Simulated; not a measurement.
**Band table of SnO2 (rutile type)**

```
CELL_PARAMETERS angstrom
4.75996 0.00000 0.00000
0.00000 4.75996 0.00000
0.00000 0.00000 3.20075
ATOMIC_POSITIONS crystal
Sn 0.00000 0.00000 0.00000
Sn 0.50000 0.50000 0.50000
O 0.30591 0.30591 0.00000
O 0.69409 0.69409 0.00000
O 0.80591 0.19409 0.50000
O 0.19409 0.80591 0.50000
```

The cell comes from a relaxation on PAW files under the same functional, begun from a prototype that needn't be the stable phase.

Computed with an electronic-structure code; functional r²SCAN, scalar-relativistic. Settings: a Γ-centred 7×7×10 k mesh, Fermi–Dirac smearing of 0.05 eV, no spin polarisation. Methods: LAPW: all electrons, basis error target 1 meV/atom.

Spin–orbit coupling is left out, which matters for the heavy atoms.

Path points, in fractions of the reciprocal vectors: Γ (0.000, 0.000, 0.000), X (0.000, 0.500, 0.000), M (0.500, 0.500, 0.000), Z (0.000, 0.000, 0.500), R (0.000, 0.500, 0.500), A (0.500, 0.500, 0.500). Levels in eV from the valence-band top; bands 23 to 52, counted from the lowest band of the run. The gap is 1.77 eV, the pressure -0.04 GPa.

```
# k(1/Å) point b23 b24 b25 b26 b27 b28 b29 b30 b31 b32 b33 b34 b35 b36 b37 b38 b39 b40 b41 b42 b43 b44 b45 b46 b47 b48 b49 b50 b51 b52
0.000 Γ -21.79 -20.92 -20.64 -20.61 -20.61 -20.56 -20.50 -20.42 -20.39 -20.39 -19.70 -18.03 -18.03 -16.09 -8.05 -4.02 -4.02 -3.90 -3.13 -1.96 -1.89 -1.21 -1.21 -0.77 -0.77 0.00 1.77 6.82 7.05 7.05
0.094 - -21.79 -20.93 -20.64 -20.61 -20.61 -20.57 -20.50 -20.42 -20.39 -20.39 -19.69 -18.06 -17.99 -16.10 -8.01 -4.12 -3.99 -3.88 -3.09 -1.99 -1.85 -1.21 -1.21 -0.88 -0.76 -0.03 1.92 6.75 7.07 7.11
0.189 - -21.76 -20.96 -20.64 -20.61 -20.61 -20.60 -20.49 -20.42 -20.39 -20.39 -19.65 -18.15 -17.89 -16.15 -7.91 -4.38 -3.92 -3.82 -3.00 -2.09 -1.76 -1.21 -1.19 -1.16 -0.75 -0.10 2.28 6.62 7.13 7.25
0.283 - -21.72 -21.01 -20.64 -20.62 -20.61 -20.61 -20.49 -20.42 -20.39 -20.39 -19.58 -18.28 -17.74 -16.23 -7.75 -4.75 -3.80 -3.72 -2.86 -2.24 -1.67 -1.51 -1.20 -1.17 -0.74 -0.21 2.77 6.44 7.24 7.41
0.377 - -21.66 -21.09 -20.64 -20.64 -20.61 -20.61 -20.48 -20.43 -20.39 -20.39 -19.48 -18.45 -17.54 -16.34 -7.51 -5.17 -3.64 -3.59 -2.66 -2.42 -1.90 -1.61 -1.19 -1.16 -0.72 -0.34 3.32 6.19 7.39 7.58
0.471 - -21.59 -21.19 -20.65 -20.64 -20.61 -20.61 -20.47 -20.44 -20.39 -20.39 -19.35 -18.64 -17.33 -16.49 -7.22 -5.61 -3.43 -3.43 -2.62 -2.44 -2.26 -1.65 -1.18 -1.16 -0.69 -0.47 3.90 5.87 7.56 7.72
0.566 - -21.50 -21.30 -20.65 -20.65 -20.61 -20.61 -20.46 -20.44 -20.40 -20.40 -19.19 -18.83 -17.10 -16.67 -6.87 -6.06 -3.25 -3.19 -2.84 -2.60 -2.20 -1.77 -1.17 -1.16 -0.66 -0.56 4.46 5.47 7.71 7.81
0.660 X -21.40 -21.40 -20.65 -20.65 -20.61 -20.61 -20.45 -20.45 -20.40 -20.40 -19.02 -19.02 -16.88 -16.88 -6.48 -6.48 -3.05 -3.05 -2.91 -2.91 -1.96 -1.96 -1.16 -1.16 -0.62 -0.62 4.99 4.99 7.81 7.81
0.754 - -21.41 -21.41 -20.65 -20.65 -20.61 -20.61 -20.45 -20.45 -20.40 -20.40 -19.00 -19.00 -16.91 -16.91 -6.44 -6.44 -3.04 -3.04 -2.94 -2.94 -1.97 -1.97 -1.17 -1.17 -0.64 -0.64 5.01 5.01 7.83 7.83
0.849 - -21.43 -21.43 -20.64 -20.64 -20.61 -20.61 -20.45 -20.45 -20.39 -20.39 -18.92 -18.92 -17.00 -17.00 -6.33 -6.33 -3.04 -3.04 -3.03 -3.03 -1.97 -1.97 -1.19 -1.19 -0.68 -0.68 5.07 5.07 7.89 7.89
0.943 - -21.45 -21.45 -20.63 -20.63 -20.61 -20.61 -20.45 -20.45 -20.39 -20.39 -18.80 -18.80 -17.14 -17.14 -6.15 -6.15 -3.19 -3.19 -3.01 -3.01 -1.97 -1.97 -1.21 -1.21 -0.74 -0.74 5.16 5.16 7.97 7.97
1.037 - -21.48 -21.48 -20.63 -20.63 -20.61 -20.61 -20.45 -20.45 -20.39 -20.39 -18.65 -18.65 -17.31 -17.31 -5.94 -5.94 -3.38 -3.38 -2.99 -2.99 -1.96 -1.96 -1.24 -1.24 -0.81 -0.81 5.26 5.26 8.07 8.07
1.131 - -21.50 -21.50 -20.62 -20.62 -20.61 -20.61 -20.45 -20.45 -20.39 -20.39 -18.46 -18.46 -17.51 -17.51 -5.71 -5.71 -3.59 -3.59 -2.98 -2.98 -1.96 -1.96 -1.27 -1.27 -0.86 -0.86 5.35 5.35 8.15 8.15
1.226 - -21.51 -21.51 -20.62 -20.62 -20.62 -20.62 -20.45 -20.45 -20.39 -20.39 -18.27 -18.27 -17.72 -17.72 -5.52 -5.52 -3.77 -3.77 -2.96 -2.96 -1.95 -1.95 -1.28 -1.28 -0.90 -0.90 5.41 5.41 8.20 8.20
1.320 M -21.52 -21.52 -20.62 -20.62 -20.62 -20.62 -20.45 -20.45 -20.39 -20.39 -18.14 -18.14 -17.85 -17.85 -5.44 -5.44 -3.85 -3.85 -2.96 -2.96 -1.95 -1.95 -1.29 -1.29 -0.92 -0.92 5.43 5.43 8.21 8.21
1.453 - -21.53 -21.48 -20.62 -20.62 -20.62 -20.62 -20.45 -20.45 -20.39 -20.39 -18.47 -18.14 -17.86 -17.51 -5.75 -5.40 -3.86 -3.57 -3.02 -2.92 -2.01 -1.90 -1.29 -1.27 -0.91 -0.87 5.28 5.50 8.17 8.18
1.587 - -21.56 -21.40 -20.63 -20.62 -20.62 -20.61 -20.46 -20.44 -20.39 -20.39 -18.86 -18.12 -17.87 -17.07 -6.34 -5.29 -3.90 -3.17 -3.05 -2.80 -2.18 -1.77 -1.28 -1.22 -0.88 -0.75 4.85 5.67 8.04 8.08
1.720 - -21.61 -21.27 -20.64 -20.62 -20.62 -20.61 -20.47 -20.44 -20.40 -20.39 -19.19 -18.10 -17.90 -16.69 -6.93 -5.09 -3.95 -3.37 -2.62 -2.51 -2.42 -1.64 -1.26 -1.18 -0.85 -0.58 4.21 5.92 7.82 7.88
1.853 - -21.67 -21.13 -20.65 -20.62 -20.62 -20.61 -20.48 -20.43 -20.40 -20.39 -19.43 -18.07 -17.94 -16.40 -7.42 -4.81 -3.99 -3.57 -2.67 -2.41 -1.97 -1.59 -1.24 -1.15 -0.82 -0.38 3.46 6.19 7.56 7.61
1.987 - -21.73 -21.01 -20.64 -20.61 -20.61 -20.61 -20.49 -20.42 -20.39 -20.39 -19.59 -18.05 -17.98 -16.22 -7.77 -4.47 -4.02 -3.75 -2.90 -2.20 -1.68 -1.42 -1.23 -1.16 -0.79 -0.19 2.69 6.46 7.32 7.34
2.120 - -21.78 -20.94 -20.64 -20.61 -20.61 -20.58 -20.50 -20.42 -20.39 -20.39 -19.68 -18.03 -18.01 -16.12 -7.98 -4.16 -4.02 -3.86 -3.07 -2.03 -1.81 -1.22 -1.19 -0.97 -0.77 -0.05 2.05 6.70 7.12 7.14
2.253 Γ -21.79 -20.92 -20.64 -20.61 -20.61 -20.56 -20.50 -20.42 -20.39 -20.39 -19.70 -18.03 -18.03 -16.09 -8.05 -4.02 -4.02 -3.90 -3.13 -1.96 -1.89 -1.21 -1.21 -0.77 -0.77 0.00 1.77 6.82 7.05 7.05
2.394 - -21.77 -20.89 -20.68 -20.68 -20.63 -20.57 -20.50 -20.42 -20.39 -20.39 -19.68 -17.93 -17.93 -16.13 -8.05 -3.97 -3.97 -3.94 -3.09 -2.36 -1.89 -1.42 -1.42 -0.74 -0.74 -0.04 2.13 6.93 7.27 7.27
2.534 - -21.70 -20.84 -20.84 -20.80 -20.60 -20.59 -20.49 -20.42 -20.41 -20.41 -19.61 -17.69 -17.69 -16.25 -8.04 -4.05 -3.83 -3.83 -3.14 -2.99 -2.04 -1.91 -1.91 -0.74 -0.74 -0.17 2.93 7.22 7.89 7.89
2.674 - -21.58 -21.04 -21.04 -20.70 -20.60 -20.56 -20.48 -20.43 -20.43 -20.42 -19.47 -17.36 -17.36 -16.46 -8.01 -4.16 -4.05 -3.63 -3.63 -2.83 -2.50 -2.50 -2.30 -0.80 -0.80 -0.37 3.88 7.53 8.72 8.72
2.814 - -21.45 -21.23 -21.23 -20.71 -20.52 -20.52 -20.47 -20.45 -20.45 -20.42 -19.23 -17.02 -17.02 -16.76 -7.93 -4.95 -4.20 -3.49 -3.49 -2.97 -2.97 -2.64 -2.60 -0.90 -0.90 -0.64 4.80 7.67 9.56 9.63
2.954 - -21.38 -21.38 -21.29 -20.78 -20.47 -20.47 -20.47 -20.46 -20.44 -20.42 -18.90 -17.13 -16.73 -16.73 -7.77 -5.77 -4.15 -3.76 -3.76 -3.01 -2.90 -2.90 -2.32 -1.05 -1.05 -0.96 5.62 7.59 9.66 10.48
3.095 - -21.48 -21.48 -21.14 -20.88 -20.49 -20.49 -20.45 -20.43 -20.42 -20.40 -18.49 -17.57 -16.53 -16.53 -7.48 -6.48 -4.06 -4.06 -3.98 -3.38 -2.68 -2.68 -2.01 -1.31 -1.19 -1.19 6.30 7.29 10.00 11.14
3.235 Z -21.51 -21.51 -21.00 -21.00 -20.49 -20.49 -20.44 -20.44 -20.40 -20.40 -18.03 -18.03 -16.46 -16.46 -7.05 -7.05 -4.17 -4.17 -3.72 -3.72 -2.58 -2.58 -1.66 -1.66 -1.26 -1.26 6.86 6.86 10.53 10.53
3.329 - -21.53 -21.53 -20.98 -20.98 -20.49 -20.49 -20.44 -20.44 -20.40 -20.40 -18.05 -18.05 -16.45 -16.45 -7.05 -7.05 -4.22 -4.22 -3.82 -3.82 -2.44 -2.44 -1.64 -1.64 -1.26 -1.26 6.87 6.87 10.41 10.41
3.423 - -21.57 -21.57 -20.92 -20.92 -20.49 -20.49 -20.44 -20.44 -20.40 -20.40 -18.11 -18.11 -16.41 -16.41 -7.02 -7.02 -4.41 -4.41 -3.97 -3.97 -2.14 -2.14 -1.58 -1.58 -1.24 -1.24 6.89 6.89 10.13 10.13
3.518 - -21.61 -21.61 -20.84 -20.84 -20.50 -20.50 -20.44 -20.44 -20.39 -20.39 -18.18 -18.18 -16.36 -16.36 -6.98 -6.98 -4.70 -4.70 -4.04 -4.04 -1.87 -1.87 -1.49 -1.49 -1.18 -1.18 6.94 6.94 9.78 9.78
3.612 - -21.66 -21.66 -20.76 -20.76 -20.50 -20.50 -20.43 -20.43 -20.39 -20.39 -18.27 -18.27 -16.30 -16.30 -6.92 -6.92 -5.01 -5.01 -4.09 -4.09 -1.74 -1.74 -1.35 -1.35 -1.04 -1.04 6.99 6.99 9.43 9.43
3.706 - -21.69 -21.69 -20.69 -20.69 -20.50 -20.50 -20.43 -20.43 -20.39 -20.39 -18.34 -18.34 -16.25 -16.25 -6.85 -6.85 -5.27 -5.27 -4.12 -4.12 -1.72 -1.72 -1.21 -1.21 -0.87 -0.87 7.05 7.05 9.13 9.13
3.801 - -21.71 -21.71 -20.65 -20.65 -20.49 -20.49 -20.43 -20.43 -20.38 -20.38 -18.40 -18.40 -16.22 -16.22 -6.79 -6.79 -5.45 -5.45 -4.14 -4.14 -1.72 -1.72 -1.13 -1.13 -0.73 -0.73 7.11 7.11 8.92 8.92
3.895 R -21.72 -21.72 -20.64 -20.64 -20.49 -20.49 -20.43 -20.43 -20.38 -20.38 -18.41 -18.41 -16.21 -16.21 -6.77 -6.77 -5.51 -5.51 -4.14 -4.14 -1.73 -1.73 -1.10 -1.10 -0.68 -0.68 7.13 7.13 8.84 8.84
3.989 - -21.71 -21.71 -20.65 -20.65 -20.49 -20.49 -20.43 -20.43 -20.38 -20.38 -18.39 -18.39 -16.22 -16.22 -6.88 -6.88 -5.39 -5.39 -4.15 -4.15 -1.69 -1.69 -1.09 -1.09 -0.72 -0.72 6.99 6.99 8.95 8.95
4.083 - -21.69 -21.69 -20.70 -20.70 -20.50 -20.50 -20.43 -20.43 -20.38 -20.38 -18.32 -18.32 -16.26 -16.26 -7.10 -7.10 -5.13 -5.13 -4.16 -4.16 -1.59 -1.59 -1.06 -1.06 -0.81 -0.81 6.67 6.67 9.18 9.18
4.178 - -21.66 -21.66 -20.77 -20.77 -20.50 -20.50 -20.43 -20.43 -20.39 -20.39 -18.21 -18.21 -16.32 -16.32 -7.34 -7.34 -4.92 -4.92 -4.04 -4.04 -1.49 -1.49 -1.02 -1.02 -0.94 -0.94 6.31 6.31 9.40 9.40
4.272 - -21.62 -21.62 -20.85 -20.85 -20.50 -20.50 -20.43 -20.43 -20.39 -20.39 -18.09 -18.09 -16.39 -16.39 -7.55 -7.55 -4.88 -4.88 -3.73 -3.73 -1.50 -1.50 -1.03 -1.03 -0.96 -0.96 5.98 5.98 9.55 9.55
4.366 - -21.58 -21.58 -20.93 -20.93 -20.50 -20.50 -20.43 -20.43 -20.39 -20.39 -17.98 -17.98 -16.46 -16.46 -7.71 -7.71 -4.91 -4.91 -3.31 -3.31 -1.70 -1.70 -1.01 -1.01 -0.90 -0.90 5.72 5.72 9.62 9.62
4.461 - -21.54 -21.54 -20.99 -20.99 -20.49 -20.49 -20.43 -20.43 -20.39 -20.39 -17.90 -17.90 -16.51 -16.51 -7.81 -7.81 -4.95 -4.95 -2.87 -2.87 -2.03 -2.03 -0.97 -0.97 -0.86 -0.86 5.56 5.56 9.64 9.64
4.555 A -21.53 -21.53 -21.02 -21.02 -20.49 -20.49 -20.43 -20.43 -20.39 -20.39 -17.87 -17.87 -16.54 -16.54 -7.84 -7.84 -4.96 -4.96 -2.51 -2.51 -2.35 -2.35 -0.95 -0.95 -0.85 -0.85 5.51 5.51 9.65 9.65
4.688 - -21.58 -21.52 -21.02 -20.93 -20.49 -20.49 -20.43 -20.43 -20.39 -20.39 -17.97 -17.88 -16.53 -16.46 -7.81 -7.74 -4.93 -4.93 -3.31 -2.52 -2.38 -1.66 -0.99 -0.98 -0.89 -0.87 5.60 5.64 9.53 9.75
4.822 - -21.66 -21.52 -21.02 -20.77 -20.50 -20.50 -20.43 -20.43 -20.39 -20.39 -18.20 -17.90 -16.52 -16.32 -7.72 -7.46 -4.85 -4.84 -4.17 -2.53 -2.50 -1.14 -1.10 -1.06 -1.01 -0.92 5.83 6.02 9.24 10.05
4.955 - -21.71 -21.52 -21.01 -20.65 -20.50 -20.50 -20.43 -20.43 -20.39 -20.39 -18.38 -17.93 -16.51 -16.22 -7.58 -7.04 -4.90 -4.72 -4.70 -2.70 -2.55 -1.21 -1.18 -1.17 -1.01 -0.94 6.14 6.59 8.90 10.49
5.088 - -21.71 -21.52 -21.01 -20.64 -20.50 -20.50 -20.44 -20.43 -20.39 -20.39 -18.41 -17.97 -16.49 -16.21 -7.41 -6.70 -5.24 -4.58 -4.53 -2.97 -2.57 -1.35 -1.33 -1.28 -1.10 -1.09 6.45 7.07 8.80 11.00
5.222 - -21.66 -21.51 -21.01 -20.75 -20.50 -20.49 -20.44 -20.43 -20.40 -20.39 -18.29 -18.00 -16.48 -16.29 -7.23 -6.77 -4.90 -4.42 -4.36 -3.28 -2.58 -1.52 -1.51 -1.49 -1.29 -1.19 6.68 7.09 9.31 10.76
5.355 - -21.57 -21.51 -21.00 -20.92 -20.49 -20.49 -20.44 -20.44 -20.40 -20.40 -18.11 -18.02 -16.47 -16.41 -7.10 -6.97 -4.27 -4.23 -4.20 -3.57 -2.58 -2.14 -1.62 -1.61 -1.27 -1.24 6.81 6.93 10.08 10.59
5.488 Z -21.51 -21.51 -21.00 -21.00 -20.49 -20.49 -20.44 -20.44 -20.40 -20.40 -18.03 -18.03 -16.46 -16.46 -7.05 -7.05 -4.17 -4.17 -3.72 -3.72 -2.58 -2.58 -1.66 -1.66 -1.26 -1.26 6.86 6.86 10.53 10.53
```

The run behind this (6 atoms in its input) took 3.4 min (wall time) on 2 threads of Arm Neoverse N1, with a peak memory of 1.1 GiB. Launch command: `dft run input.yaml --threads 2 --pin off --max-ram 5120MiB --backend cpu --events-out ev --progress --plain --runs-dir out`. The host was shared with other jobs. The program was a development build.
